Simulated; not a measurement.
A surface is cut from this relaxed crystal of LaP:

Space group Fm-3m (No. 225). a = 6.053 Å, b = 6.053 Å, c = 6.053 Å, α = 90.00°, β = 90.00°, γ = 90.00°
| atom | site | symmetry | x | y | z |
| --- | --- | --- | --- | --- | --- |
| La | 4b | m-3m | 0.5000 | 0.0000 | 0.0000 |
| P | 4a | m-3m | 0.0000 | 0.0000 | 0.0000 |

Miller indices refer to the conventional cell of Fm-3m (No. 225), a = 6.053 Å, b = 6.053 Å, c = 6.053 Å, α = 90.00°, β = 90.00°, γ = 90.00°.

Consider the (110) slab of 5 planes, 8.6 Å thick with 15 Å of vacuum as cut; outer planes LaP (top) and LaP (bottom), all atoms relaxed.

These are results of an electronic-structure code, DFT PBE, scalar-relativistic, plane waves, PAW, not measurements. Settings: cutoff 420 eV, Γ-centred mesh 8×6×1 on the computed 10-atom cell, Gaussian smearing of 0.10 eV; no spin polarisation. A dipole correction removes the field between periodic images along c.

The work function is left out: read from the slab's Fermi level and from the bulk's it differs by over 0.3 eV, so the slab is too thin for it.

**Question.** Give the surface energy (mean of both faces).

**Answer.** 1.20 J/m².

**Question.** The top two planes lie 2.140 Å apart in the bulk. How does relaxation change this?

**Answer.** The spacing becomes 1.970 Å (-8.0 %), and the top plane rumples by 0.063 Å.

Slabs this thin can still miss converged surface energies by a few hundredths of a J/m² and work functions by about a tenth of an eV.

Spin-orbit coupling is left out, which matters for the bands of heavy elements.

γ = (E_slab − N·E_bulk)/2A = 3.868 eV / (2 × 25.91 Å²) = 74.6 meV/Å² = 1.20 J/m², with N = 10 atoms. The cut crosses 4 bonds a cell (neighbours within 10 % of the shortest distances), so each costs 0.97 eV on this count. The top two spacings change in opposite senses (-8.0 and +2.2 %). The top plane, flat in the bulk, buckles with P 0.06 Å above La: the anion outward, the common sense of rumpling on ionic faces.

The inward relaxation follows from the coordination lost at the cut. In rocksalt, each ion in a (110) surface plane keeps four of its six nearest neighbours, and both missing ones lay on the vacuum side. The remaining bonds to the layer below therefore shorten, and the top spacing contracts by 8.0 %. The slight expansion beneath it is the usual alternating response, but that spacing already borders the slab's central plane, so its size probably reflects both faces. La sinks further than P, consistent with a large, polarisable anion that screens the surface field by shifting its electron cloud.

Because every plane contains La and P in equal number, the face is nonpolar and needs no charge compensation. The 0.97 eV per cut bond is an average that includes relaxation and long-range electrostatics, not a transferable La–P bond strength. Rocksalt (100) breaks fewer bonds per area and is normally the preferred cleavage face, so the moderate energy found here does not make (110) the dominant facet.

Wall time of the runs, where recorded: PBE cell relaxation (2 atoms), 7.5 s; PBE single point (2 runs, 2 to 10 atoms), 6.5 to 55 s each; PBE relaxation (10 atoms), 3.5 min. They ran on 2 threads of Arm Neoverse V1. Launch command: `dft run input.yaml --threads 2 --pin off --max-ram 5632MiB --backend cpu --events-out ev --progress --plain --runs-dir out`. This isn't a like-for-like benchmark. The hosts were shared, so the times are rough. The program was a development build.
